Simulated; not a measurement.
## Relaxing NbH

Theory: DFT PBE, scalar-relativistic, plane waves, PAW.

NbH was placed on the litharge structure type (P4/nmm, No. 129), with Nb in place of Pb, H in place of O, at a guessed volume.

Input of the last, converged step (default PAW datasets):

```yaml
crystal:
  lattice:
    - [3.4537186507, 0.0, 0.0]
    - [0.0, 3.4537186507, 0.0]
    - [0.0, 0.0, 3.4973983518]
  atoms:
    - { symbol: Nb, position: [0.0, 0.5, 0.2588213565] }
    - { symbol: Nb, position: [0.5, 0.0, 0.7411786435] }
    - { symbol: H, position: [0.0, 0.0, 0.0] }
    - { symbol: H, position: [0.5, 0.5, 0.0] }
basis:
  ecutwfc: 420
kpoints:
  mp_grid: { grid: [14, 14, 14] }
hamiltonian:
  xc: pbe
scf:
  occupations: { method: gaussian, width: 0.1 }
output:
  forces: true
  stress: true
  eigenvalues: true
relax:
  adjacent_minimum: "off"
  f_tol: 0.01
  max_steps: 80
  cell: { stress_tol: 0.05 }
```

Launched as:

```bash
dft run input.yaml --threads 1 --pin off --max-ram 2560MiB --backend cpu --events-out ev --progress --plain --runs-dir out
```

Time: 24 s on 1 thread of Intel(R) Xeon(R) 6975P-C (Granite Rapids), on a shared host, peak memory 0.52 GiB.

The program printed at the end:

```
SCF converged after 9 iterations
Free energy (F): -9137.152096 eV
Harris-Foulkes:  -9137.152096 eV  (|F-HF|=3.64e-12)
Internal energy: -9137.146813 eV  (E = F + TS)
E sigma→0 (E₀):  -9137.149455 eV
Entropy (-TS):   -0.005284 eV (-1.321 meV/atom)
Fermi energy:    16.351937 eV
--- Per-component energies (eV) ---
  E_band       = -177.041266
  E_kinetic    = 817.392501
  E_local      = -1495.788945  (includes V_loc(G=0)·N_el)
  E_nonlocal   = 240.780958
  E_hartree    = 463.397047
  E_xc         = -370.171405
  E_vxc        = -450.736011  (∫ρ·V_xc dr)
  E_paw        = -6147.311144  (= ΣΔE_a)
  E_vpaw       = -215.481406  (= ΣTr[D̂ρ^β])
  E_aug_tail   = -0.002457  (compensation charges beyond the density's cutoff)
  E_ewald      = -2645.443367
  E_smearing   = -0.005284  (= −TS)
  E_closure    =  0.000000  (closes the sum)
  Σ components = -9137.152096   (vs F -9137.152096, Δ=0.00e0)
--- Forces (eV/Å), atoms counted from 1 ---
  atom   1  Nb     0.00000000     0.00000000     0.00500572
  atom   2  Nb     0.00000000     0.00000000    -0.00500572
  atom   3  H      0.00000000     0.00000000     0.00000000
  atom   4  H      0.00000000     0.00000000     0.00000000
  max |Σ_I F_I| component: 0.00e0 eV/Å
--- Stress (GPa, compression-positive) ---
       -0.048717       0.000000       0.000000
        0.000000      -0.048717       0.000000
        0.000000       0.000000       0.004347
  P = ⅓ Tr σ = -0.0310 GPa (-0.310 kbar)
--- Relaxed structure (3 steps of the walk, 2 accepted, 1 SCFs on fresh bases) ---
  F+E_penalty+E_count = -9137.15209636 eV   max|allowed force component| = 5.006e-3 eV/Å   (the final SCF, on the basis selected at the relaxed cell)
  cell:  # Å, volume = 41.7488 Å³
    - [3.451062, 0.000000, 0.0]
    - [0.000000, 3.451062, 0.0]
    - [0.0, 0.0, 3.505410]
  atoms:
    - { symbol: Nb, position: [0.000000, 0.5, 0.259323] }
    - { symbol: Nb, position: [0.5, 0.000000, 0.740677] }
    - { symbol: H, position: [0.000000, 0.000000, 0.000000] }
    - { symbol: H, position: [0.5, 0.5, 0.000000] }
```

Absolute energies hang on the potentials; compare differences alone.

The result has space group P4/nmm (No. 129). Around Nb lie 4 H at 1.95 Å; around H lie 4 Nb at 1.95 Å and 4 H at 2.44 Å.

Against the elements it lies at -0.21 eV/atom. The zero of energy is the elements' standard structures at the same level (H₂ as a molecule); no fitted shifts are applied.

The k mesh leaves about 4 meV/atom of noise in metals.

A structure relaxed within its symmetry needn't be a true minimum.